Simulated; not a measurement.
Method: PBE, scalar-relativistic; collinear spin; PAW, 420 eV, 10×10×5 k-mesh, Gaussian smearing of 0.05 eV. The datasets are the program's generated set soft_2.

A compound XS has these computed properties.

* Space group: R-3m (No. 166)
* Conventional cell: a = 3.960 Å, b = 3.960 Å, c = 9.742 Å, α = 90.00°, β = 90.00°, γ = 120.00°
* Volume: 22.05 Å³/atom
* Band gap: zero (metallic)
* Density of states at the Fermi level: 0.72 states/(eV·atom)
* Magnetic state: antiferromagnetic
* Site spin moments: X 6.84, -6.84 μB
* Spin moment of the cell: 0.00 μB
* Bader charges: X 1.52; S -1.52 e
* f electrons (orthogonalised atomic orbitals): X 7.23
* Formation energy from the elements (0 K, uncorrected): -2.10 eV/atom
* Bulk modulus (Birch–Murnaghan): 83 GPa
* Pressure derivative B0′: 4.6

Sites: X on 3b, S on 3a.

Q: Which element is X?
A. Tb
B. Dy
C. Gd
D. Sm

A: C. X is Gd, so the compound is GdS.

The cell was built from a prototype; rock salt is the usual structure of such lanthanide and actinide compounds.

Without a U the 4f levels of Gd lie too near the Fermi level, so their share of the states there, and what hangs on it, is overstated. No spin–orbit coupling, a notable omission for heavy elements. The run wasn't fully tested for a lower electronic state. Site moments are of spin, integrated over atomic spheres.

Cost: 8 of the runs behind this (inputs of 4 atoms) needed 27 s to 1.8 min of wall time each (median 29 s), on 2 threads of Intel Xeon Platinum 8259CL (Skylake/Cascade Lake). Launch command: `dft run input.yaml --threads 2 --pin off --max-ram 2662MiB --backend cpu --events-out ev --progress --plain --runs-dir out`. The hosts were shared, so the times are rough. The program was a development build.
